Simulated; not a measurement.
LaAs in the zincblende structure, relaxed with r2SCAN: 8 runs, each a construction of maximally localised Wannier functions. Space group F-43m (No. 216), cubic; conventional cell a = 6.800 Å, 39.31 Å³ an atom. La is surrounded by 4 As at 2.94 Å; As is surrounded by 4 La at 2.94 Å. These are computed values for a spin-unpolarised cell that may be hypothetical; none is a measurement.

```
La As
1.0
     0.00000    3.40013    3.40013
     3.40013    0.00000    3.40013
     3.40013    3.40013    0.00000
La As
1 1
Direct
  0.00000 0.00000 0.00000
  0.25000 0.25000 0.25000
```

Windows count from the top of the filled bands; a dash means that no such window was set (without an outer window there is no disentanglement). Rows marked drawn have settings drawn at random (some not listed).

| functional | SCF mesh | trial orbitals | functions | mesh | window (eV) | frozen (eV) | settings | Ω total (Å²) | Ω invariant (Å²) | largest spread (Å²) | least projectability | interpolation miss of the model's filled bands (eV, to the nearest computed level) |
| --- | --- | --- | --- | --- | --- | --- | --- | --- | --- | --- | --- | --- |
| PBE | 6×6×6 | As s, As p | 4 | 4×4×4 | – | – | chosen | 11.10 | 9.75 | 2.78 | 0.81 | 0.023 |
| PBE | 6×6×6 | As s, As p | 4 | 6×6×6 | – | – | chosen | 11.96 | 10.59 | 2.99 | 0.81 | 0.012 |
| PBE | 6×6×6 | As p | 3 | 4×4×4 | – | – | drawn | 10.72 | 10.37 | 3.57 | 0.81 | 0.027 |
| r2SCAN | 6×6×6 | As s, As p | 4 | 4×4×4 | – | – | chosen | 10.77 | 9.43 | 2.69 | 0.82 | 0.024 |
| r2SCAN | 6×6×6 | As p | 3 | 4×4×4 | – | – | chosen | 10.38 | 10.08 | 3.46 | 0.82 | 0.027 |
| HSE06 | 4×4×4 | As s, As p | 4 | 4×4×4 | – | – | chosen | 10.63 | 9.30 | 2.66 | 0.83 | – |
| HSE06 | 4×4×4 | As p | 3 | 4×4×4 | – | – | chosen | 10.26 | 9.98 | 3.42 | 0.83 | – |
| PBE | 6×6×6 | As p (plain search) | 3 | 4×4×4 | – | – | drawn | 10.77 | 10.37 | 3.59 | 0.81 | 0.026 |

For As s, As p with PBE the spread goes 11.10 Å² (4×4×4), 11.96 Å² (6×6×6): finite differences on a coarse mesh understate it.

Spin-orbit coupling is left out.

Time and hardware: 8 timed runs behind this (inputs of 2 atoms) took 2.3 to 46 s of wall time each (median 3.8 s), on 4 threads of Arm Neoverse V1. Launch command: `dft run input.yaml --threads 4 --pin off --max-ram 3686MiB --backend cpu --events-out ev --progress --plain --runs-dir out`. The hosts were shared, so the times are rough. The program was a development build.
